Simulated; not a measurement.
Level of theory: DFT PBE, scalar-relativistic, plane waves, PAW. All cells share a 420 eV cutoff and Γ-centred k meshes spaced at most about 0.3 Å⁻¹ (about 0.25 or finer for metals, 2π included). No spin polarisation.

These are static total energies at zero pressure.

Two relaxed structures of GaSb2Te2:

A. Space group P6/mmm (No. 191), hexagonal, a = 5.640 Å, c = 6.151 Å. Around Ga lie 6 Te at 3.26 Å; Sb is surrounded by 2 Te at 3.08 Å and 3 Sb at 3.26 Å; around Te lie 2 Sb at 3.08 Å, 3 Ga at 3.26 Å and 3 Te at 3.26 Å.

B. Space group Pn-3m (No. 224), cubic, a = 6.764 Å. Ga is surrounded by 4 Te at 2.93 Å and 4 Sb at 2.93 Å; Sb is surrounded by 2 Ga at 2.93 Å and 6 Te at 3.38 Å; Te is surrounded by 2 Ga at 2.93 Å and 6 Sb at 3.38 Å.

Problem. Which form is favoured at zero pressure, and by what margin per atom?

Solution. B is lower, by 17 meV/atom. A has space group P6/mmm (No. 191), 33.9 Å³/atom and no gap on its mesh; B has space group Pn-3m (No. 224), 30.9 Å³/atom and no gap. Counting Sb or Te atoms around Ga (for each partner element, those within 1.25 times its shortest distance or 1.15 times the sum of covalent radii, where it is the nearest in units of that sum or under 1.3; the shortest distance is added where it exceeds 1.18 times the sum of covalent radii), A has Ga 6 from 3.3 Å and B has Ga 8. The denser one is the lower, and pressure would at first widen the difference. Even the lower one lies +0.21 eV/atom against the reference forms of the elements (uncorrected), so neither is stable at this level. Both come from invented guesses.

The k mesh leaves some 4 meV/atom of noise in the energy of each metallic cell. These runs have no spin–orbit coupling, which can matter for Sb and Te. In P6/mmm an odd number of electrons in the primitive cell allows no gap without spin; a larger cell or a magnetic state could open one. Cells relaxed within their symmetry can be saddle points.
